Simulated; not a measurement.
Method: PBE, no spin polarisation; PAW, plane waves to 420 eV, 7×7×4 Γ-centred mesh, fermi-dirac occupations (width 0.1 eV), atoms fixed.

Computed maps in the lattice plane spanned by b (left to right, 4.04 Å, 12 points from zero) and c (bottom to top, 6.95 Å, 21 points from zero), 90° apart, at height 0.333 along a. The fields are smooth PAW ones with compensation charges, not the true ones near nuclei.

Valence density. Digits on a logarithmic scale: 0 up to 0.03 e/Å³, each further digit a factor of 1.6, 9 from 1.3 e/Å³ up:
```
455543210123
455542110113
344432211122
345433334333
456544567654
566655799975
556556899986
444446899986
333335799975
222224577754
223223466643
334334678764
444446899986
544457999997
544457999997
433347999997
333336899986
333334677764
444443344433
455543222223
456543211123
```

Problem. The cell is La2SO2. Which atoms lie within 0.2 Å of this plane, and where (fractions of b and c)?

Solution. O at (0.67, 0.64), La at (0.67, 0.29). The whole cell:
```
O S La
1.0
     4.04139    0.00000    0.00000
    -2.02069    3.49994    0.00000
     0.00000    0.00000    6.95413
O S La
2 1 2
Direct
  0.33330 0.66670 0.64000
  0.66670 0.33330 0.36000
  0.00000 0.00000 0.00000
  0.33330 0.66670 0.29000
  0.66670 0.33330 0.71000
```

Origin: a known structure type with other elements, at an estimated volume, so it need not be a known compound. Caveats: atoms or cell far from equilibrium; f levels without a U or exact exchange are poorly placed.

Cost: the run behind this (5 atoms in its input) took 26 s on one thread (processor not recorded). The program was a development build.
